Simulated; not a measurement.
A relaxation of cell and atoms of Al2InSb3, ordered on the zincblende lattice (Imm2) with 6 atoms a cell with a PAW code, at the level r2SCAN. It starts from the PBE minimum.

```yaml
crystal:
  lattice:
    - [-2.2472168632, 6.7334169987, 3.1770745827]
    - [2.2472168632, -6.7334169987, 3.1770745827]
    - [2.2472168632, 6.7334169987, -3.1770745827]
  atoms:
    - { symbol: Al, position: [0.6681798184, 0.9996925451, 0.6684872733] }
    - { symbol: Sb, position: [0.4349878945, 0.2611788358, 0.1738090587] }
    - { symbol: Al, position: [0.3312052718, -0.0003074549, 0.3315127267] }
    - { symbol: Sb, position: [0.0873697771, 0.2611788358, 0.8261909413] }
    - { symbol: In, position: [0.0008108636, 0.0008108636, 0.0] }
    - { symbol: Sb, position: [0.7274463746, 0.2274463746, 0.5] }
kpoints:
  mp_grid: { grid: [6, 6, 6] }
hamiltonian:
  xc: r2scan
scf:
  occupations: { method: fermi_dirac, width: 0.02 }
relax:
  f_tol: 0.005
  cell: {}
```

The trajectory has 6 recorded frames, each with positions in Å and forces in eV/Å. Some frames, the last among them, repeat a geometry solved again on a basis re-selected at its cell; pressure is positive in compression.

Step 1: energy 0.0 meV/atom from step 1, largest force component 0.052 eV/Å, pressure -1.30 GPa
```xyz
6
Lattice="-2.2472 6.7334 3.1771 2.2472 -6.7334 3.1771 2.2472 6.7334 -3.1771" Properties=species:S:1:pos:R:3:forces:R:3 pbc="T T T"
Al    2.2472    2.2690    3.1751    0.0000   -0.0012    0.0090
Sb    0.0000    2.3407    1.6596    0.0000   -0.0297   -0.0291
Al    0.0000    4.4644   -0.0020    0.0000    0.0012    0.0090
Sb    2.2472    4.3928   -1.5175    0.0000    0.0297   -0.0291
In    0.0000    0.0000    0.0052    0.0000    0.0000   -0.0117
Sb    0.0000    6.7334    1.4452    0.0000    0.0000    0.0520
```

Step 2: energy -0.8 meV/atom from step 1, largest force component 0.124 eV/Å, pressure +1.23 GPa
```xyz
6
Lattice="-2.2091 6.6279 3.1262 2.2091 -6.6279 3.1262 2.2091 6.6279 -3.1262" Properties=species:S:1:pos:R:3:forces:R:3 pbc="T T T"
Al    2.2091    2.2311    3.1241    0.0000   -0.0152   -0.0013
Sb    0.0000    2.2934    1.6233    0.0000    0.0599    0.0565
Al    0.0000    4.3967   -0.0021    0.0000    0.0152   -0.0013
Sb    2.2091    4.3344   -1.5029    0.0000   -0.0599    0.0565
In    0.0000    0.0000    0.0073    0.0000    0.0000    0.0133
Sb    0.0000    6.6279    1.4397    0.0000    0.0000   -0.1237
```

Problem. How does the relaxation go on, and where does it end?

Solution.
Step 3: energy -3.6 meV/atom from step 1, largest force component 0.012 eV/Å, pressure -0.05 GPa
```xyz
6
Lattice="-2.2276 6.6775 3.1501 2.2276 -6.6775 3.1501 2.2276 6.6775 -3.1501" Properties=species:S:1:pos:R:3:forces:R:3 pbc="T T T"
Al    2.2276    2.2495    3.1484    0.0000   -0.0003    0.0013
Sb    0.0000    2.3177    1.6432    0.0000   -0.0021   -0.0072
Al    0.0000    4.4280   -0.0017    0.0000    0.0003    0.0013
Sb    2.2276    4.3598   -1.5069    0.0000    0.0021   -0.0072
In    0.0000    0.0000    0.0055    0.0000    0.0000   -0.0003
Sb    0.0000    6.6775    1.4367    0.0000    0.0000    0.0121
```

Step 4: energy -3.6 meV/atom from step 1, largest force component 0.005 eV/Å, pressure 0.00 GPa
```xyz
6
Lattice="-2.2267 6.6757 3.1493 2.2267 -6.6757 3.1493 2.2267 6.6757 -3.1493" Properties=species:S:1:pos:R:3:forces:R:3 pbc="T T T"
Al    2.2267    2.2473    3.1470    0.0000    0.0004   -0.0006
Sb    0.0000    2.3180    1.6412    0.0000   -0.0050    0.0030
Al    0.0000    4.4285   -0.0023    0.0000   -0.0004   -0.0006
Sb    2.2267    4.3577   -1.5081    0.0000    0.0050    0.0030
In    0.0000    0.0000    0.0071    0.0000    0.0000    0.0002
Sb    0.0000    6.6757    1.4391    0.0000    0.0000   -0.0050
```

Step 5: energy -3.6 meV/atom from step 1, largest force component 0.000 eV/Å, pressure 0.00 GPa
```xyz
6
Lattice="-2.2267 6.6752 3.1492 2.2267 -6.6752 3.1492 2.2267 6.6752 -3.1492" Properties=species:S:1:pos:R:3:forces:R:3 pbc="T T T"
Al    2.2267    2.2479    3.1473    0.0000    0.0001    0.0001
Sb    0.0000    2.3169    1.6417    0.0000   -0.0001    0.0000
Al    0.0000    4.4273   -0.0020    0.0000   -0.0001    0.0001
Sb    2.2267    4.3583   -1.5075    0.0000    0.0001    0.0000
In    0.0000    0.0000    0.0062    0.0000    0.0000    0.0001
Sb    0.0000    6.6752    1.4382    0.0000    0.0000   -0.0003
```

Step 6: energy -3.6 meV/atom from step 1, largest force component 0.000 eV/Å, pressure 0.00 GPa
```xyz
6
Lattice="-2.2267 6.6752 3.1492 2.2267 -6.6752 3.1492 2.2267 6.6752 -3.1492" Properties=species:S:1:pos:R:3:forces:R:3 pbc="T T T"
Al    2.2267    2.2479    3.1473    0.0000    0.0001    0.0001
Sb    0.0000    2.3169    1.6417    0.0000   -0.0001    0.0000
Al    0.0000    4.4273   -0.0020    0.0000   -0.0001    0.0001
Sb    2.2267    4.3583   -1.5075    0.0000    0.0001    0.0000
In    0.0000    0.0000    0.0062    0.0000    0.0000    0.0001
Sb    0.0000    6.6752    1.4382    0.0000    0.0000   -0.0002
```

In 5 steps the volume changed by -2.6 %; between the first SCF and the last, each on a basis chosen for its cell, the energy fell by 3.6 meV an atom. Final cell: it is orthorhombic, Imm2 (No. 44); a = 4.453 Å, b = 13.350 Å, c = 6.298 Å in the conventional setting, 31.21 Å³ an atom. Around Al lie 4 Sb at 2.67–2.69 Å; around Sb lie 3 Al at 2.67–2.69 Å and 1 In at 2.84 Å; around In lie 4 Sb at 2.81–2.84 Å; around Sb lie 2 Al at 2.67 Å and 2 In at 2.81 Å.

Command: `dft run input.yaml --threads 4 --pin off --max-ram 6451MiB --backend cpu --events-out ev --progress --plain --runs-dir out`.

Problem. What wall time did it need on 4 threads of Arm Neoverse V2 (shared host), load about 0.6 per core, and what peak of host memory did it reach?

Solution. About 83 s, with a peak of 1 GiB.

All values are calculated for a non-magnetic cell, which may be hypothetical.
